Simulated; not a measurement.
Relaxed sheet of W$_{2}$CF$_{2}$ (a trial structure of the M2XT2 hcp type):

```xyz
5
Lattice="2.9600 0.0000 0.0000 -1.4800 2.5635 0.0000 0.0000 0.0000 34.0000" Properties=species:S:1:pos:R:3 pbc="T T F"
W     0.0000    1.7090   18.2148
W     1.4800    0.8545   15.7852
C     0.0000    0.0000   17.0000
F     0.0000    0.0000   19.7619
F     0.0000    0.0000   14.2381
```

Theory: DFT PBE+D3(BJ), scalar-relativistic, plane waves, PAW. Plane waves to 420 eV, a k mesh through Γ of 15×15×1 on the computed 5-atom cell and Gaussian smearing (0.10 eV); no spin polarisation. No periodic images along c.

Atoms relax at each strain; stress is positive in compression. Unstrained: gap none (metal or semimetal), thickness 5.524 Å.

Question: Which strain in the plane gives ΔE (meV/cell) = 131.1, σxx (N/m) = -10.74, σyy (N/m) = -2.90?

Answer: Strain along x (y held) of +5 %. Stress that grows in proportion gives ΔE = ½σεA, with A = 7.59 Å² unstrained, so ε is about +5.2 %; negative stress means stretching. The gap is then none (metal or semimetal).

A strained cell lies lower than the unstrained one, so the relaxed cell is only a local minimum.

Spin-orbit coupling is left out, which matters for the bands of heavy elements. Spin polarisation was left out, and a magnetic state may lie lower.

Wall time of the runs with 5 atoms in the input, where recorded: PBE+D3(BJ) cell relaxation, 59 s; PBE+D3(BJ) relaxation (3 runs), 62 s to 2.9 min each. They ran on one thread (processor not recorded). The times give a sense of scale, and aren't a controlled comparison. The program was a development build.
